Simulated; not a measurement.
# CrBrO: settings compared

Run with:

```bash
dft run input.yaml --threads 1 --pin off --max-ram 2560MiB --backend cpu --events-out ev --progress --plain --runs-dir out
```

Input:

```yaml
crystal:
  lattice:
    - [3.964424, 0.028974, -0.14491]
    - [0.024242, 3.273408, 0.022477]
    - [-0.313603, 0.058139, 8.27276]
  atoms:
    - { symbol: Cr, position: [0.225752, 0.25809, 0.094474], spin: 2.4 }
    - { symbol: Cr, position: [0.737428, 0.755208, 0.894734], spin: 2.4 }
    - { symbol: O, position: [0.27034, 0.730635, 0.954242] }
    - { symbol: O, position: [0.764888, 0.21367, 0.035805] }
    - { symbol: Br, position: [0.251725, 0.736434, 0.330177] }
    - { symbol: Br, position: [0.771801, 0.226998, 0.688218] }
kpoints:
  mp_grid: { grid: [5, 6, 2], shift: [0.5, 0.0, 0.0] }
magnetization:
  spin_polarized: true
scf:
  occupations: { method: fermi_dirac }
hamiltonian:
  pseudopotentials: { kind: paw }
  xc: pbe
  hubbard:
    projectors: all-electron-ortho-atomic
    sites: [{ species: Cr, l: d, u_eff: 4.15 }]
basis:
  ecutwfc: 420
output:
  forces: true
  stress: true
  eigenvalues: true
  write_density: true
  write_potential: true
  elf: true
  volumetric_format: npy
```

Origin of the cell: a strained cell with displaced atoms, so it need not be a known compound.

The smearing width isn't typed, so it takes its default of 0.1 eV.

Output of this run (shortened):

```
Cr: projections on atomic orbitals take those of the free atom [Ne] 3s2 3p6 3d5 4s1, of charge +0.00 (hamiltonian.pseudopotentials.projection_atoms); the dataset's partial waves leave at most […]
O: projections on atomic orbitals take those of the free atom [He] 2s2 2p4, of charge +0.00 (hamiltonian.pseudopotentials.projection_atoms); the dataset's partial waves leave at most 1.9e-8 o […]
Br: projections on atomic orbitals take those of the free atom [Ar 3d10] 4s2 4p5, of charge +0.00 (hamiltonian.pseudopotentials.projection_atoms); the dataset's partial waves leave at most 2. […]
Pseudopotentials: kind: paw
Pseudopotential: Cr, paw, valence charge 14, recommended cutoff 420 eV (normal), Cr.paw
Pseudopotential: O, paw, valence charge 6, recommended cutoff 420 eV (normal), O.paw
Pseudopotential: Br, paw, valence charge 7, recommended cutoff 420 eV (normal), Br.paw
Functional definition: PBE
  exchange = pbe_x(kappa = kappa, mu = beta*pi^2/3)
  correlation = pbe_c(beta = beta)
Crystal: 6 atoms, lattice volume = 107.197 Å³
Basis set: ecut = 420 eV, 2117 PW (Γ), exchange–correlation on 54×48×120 points (8 copies of the dense FFT grid, shifted against one another)
[… 13 lines left out …]
Starting moments: Σ|m| = 4.8 μB on 2 of 6 sites
Functional: x = pbe(κ = 0.804, μ = 0.219515), c = pbe(β = 0.066725)
SCF iter   1: F=—  HF=-13451.643676 eV  Δρ=4.00e-2  dr2=1.37e0  dr2_m=1.15e0  M=6.000 μB ∫|m|=6.865 μB
SCF iter   2: F=—  HF=-13452.989554 eV  Δρ=1.67e-2  dr2=8.95e-1  dr2_m=1.75e-2  M=6.000 μB ∫|m|=7.077 μB
SCF iter   3: F=—  HF=-13453.836684 eV  Δρ=1.04e-2  dr2=2.89e-1  dr2_m=7.40e-3  M=6.000 μB ∫|m|=7.179 μB  defer=1
SCF iter   4: F=—  HF=-13454.221597 eV  Δρ=3.96e-3  dr2=5.46e-2  dr2_m=1.09e-3  M=6.000 μB ∫|m|=7.098 μB  defer=43
SCF iter   5: F=—  HF=-13454.481727 eV  Δρ=4.04e-3  dr2=2.58e-2  dr2_m=4.26e-3  M=6.000 μB ∫|m|=7.019 μB  defer=43
[… 11 lines left out …]
SCF iter  17: F=—  HF=-13454.816537 eV  Δρ=3.23e-4  dr2=3.18e-4  dr2_m=4.41e-6  M=6.000 μB ∫|m|=6.677 μB  defer=63
SCF iter  18: F=—  HF=-13454.816492 eV  Δρ=4.76e-5  dr2=1.22e-6  dr2_m=1.35e-6  M=6.000 μB ∫|m|=6.677 μB  defer=63
SCF iter  19: F=—  HF=-13454.816493 eV  Δρ=1.67e-5  dr2=5.38e-7  dr2_m=5.14e-8  M=6.000 μB ∫|m|=6.676 μB  defer=63
SCF iter  20: F=—  HF=-13454.816493 eV  Δρ=9.60e-6  dr2=1.67e-7  dr2_m=1.85e-8  M=6.000 μB ∫|m|=6.676 μB  defer=63
SCF iter  21: F=-13454.816493 eV  HF=-13454.816493 eV  Δρ=4.16e-6  dr2=2.61e-8  dr2_m=3.77e-9  M=6.000 μB ∫|m|=6.676 μB
SCF 1 converged in 21 iterations: F = -13454.816493 eV  dr2 = 2.61e-8
SCF converged after 21 iterations
Magnetization: 6.0000 μB (30.0000 up, 24.0000 down)
Absolute magnetization: 6.6741 μB (∫|ρ↑−ρ↓|, with the PAW one-centre terms)
Spin contamination: 0.1249 ħ² per cell (⟨S²⟩ above its minimum at these occupations)
Per-site moments (μB) at R_I (Å): [(2.427906, 0.769231), (2.443277, 0.789356), (-0.074664, 0.800041), (-0.056285, 0.769231), (-0.073695, 1.037696), (-0.044625, 0.949283)]
Free energy (F): -13454.816493 eV
Harris-Foulkes:  -13454.816493 eV  (|F-HF|=8.87e-9)
Internal energy: -13454.816293 eV  (E = F + TS)
E sigma→0 (E₀):  -13454.816393 eV
Entropy (-TS):   -0.000201 eV (-0.033 meV/atom)
Fermi energy:    6.939540 eV
--- Per-component energies (eV) ---
  E_band       = -685.427521
  E_kinetic    = 1299.022828
  E_local      = -8615.850170  (includes V_loc(G=0)·N_el)
  E_nonlocal   = 399.973130
  E_hartree    = 3781.527206
  E_xc         = -953.626604
  E_vxc        = -748.528306  (∫ρ·V_xc dr)
  E_hubbard    = 4.434778  (on-site DFT+U / exact-exchange correction)
  E_vhub       = -9.362076  (the Hubbard potential's part of the band-sum identity)
  E_paw        = -7201.719760  (= ΣΔE_a)
  E_vpaw       = -573.753022  (= ΣTr[D̂ρ^β])
  E_aug_tail   = 0.005757  (compensation charges beyond the density's cutoff)
  E_ewald      = -2168.583458
  E_smearing   = -0.000201  (= −TS)
[… 5 lines left out …]
  atom   3  O     -1.374912     0.861510    -0.644800
  atom   4  O     -1.205080     1.300338     1.030624
  atom   5  Br    -0.097852     0.050035    -0.406940
  atom   6  Br    -0.100411     0.844684    -1.980765
  max |Σ_I F_I| component: 2.62e-5 eV/Å
--- Stress (GPa, compression-positive) ---
        3.236120      -0.243687       2.527005
       -0.243567       9.193586      -2.014143
        2.526960      -2.014102       8.505274
  P = ⅓ Tr σ = 6.9783 GPa (69.783 kbar)
Occupation matrices written to <dir>
```

The same input was run again with these changes:

1. `kpoints.mp_grid.grid` [5, 6, 2] → [3, 4, 1]; `magnetization` { spin_polarized: true } → { spin_polarized: true } (starts: random); typed moments: Cr1 0.5, Cr2 2, O3 2, O4 -1, Br5 -2, Br6 0.5
2. `scf.lower_state_search` default → standard; `scf.occupations.method` fermi_dirac → tetrahedron_uncorrected
3. `scf.n_extra_bands` default → 8
4. `hamiltonian.pseudopotentials` { kind: paw } → { kind: nc }

| run | end | SCF iterations | P (GPa) | max force component (eV/Å) | moment (μB) | ΔE(σ→0) (meV/atom) |
| --- | --- | --- | --- | --- | --- | --- |
| base | converged | 21 | 6.98 | 2.336 | 6.00 | 0 |
| 1 | converged | 16 | 6.86 | 2.348 | 6.00 | -4.20 |
| 2 | converged | 51 | 6.98 | 2.336 | 6.00 | -0.01 |
| 3 | converged | 21 | 6.98 | 2.336 | 6.00 | 0.00 |
| 4 | converged | 14 | 8.11 | 5.005 | 6.00 | – |

Energies are compared only where functional, datasets, charge and starting cell are the same.

Not properties of the system: run 1 (too coarse or loose: `kpoints.mp_grid.grid` = [3, 4, 1]).

Caveats of the base run: one start, so the magnetic state may not be the lowest.

Run 1: typed moments were cut to what the open shells hold.
Run 4: the cutoff lies below the datasets' advice.

The base run ran for 59 s on 1 thread of Arm Neoverse V2, with other jobs on the host, peak memory 0.49 GiB, from the program's own first density.
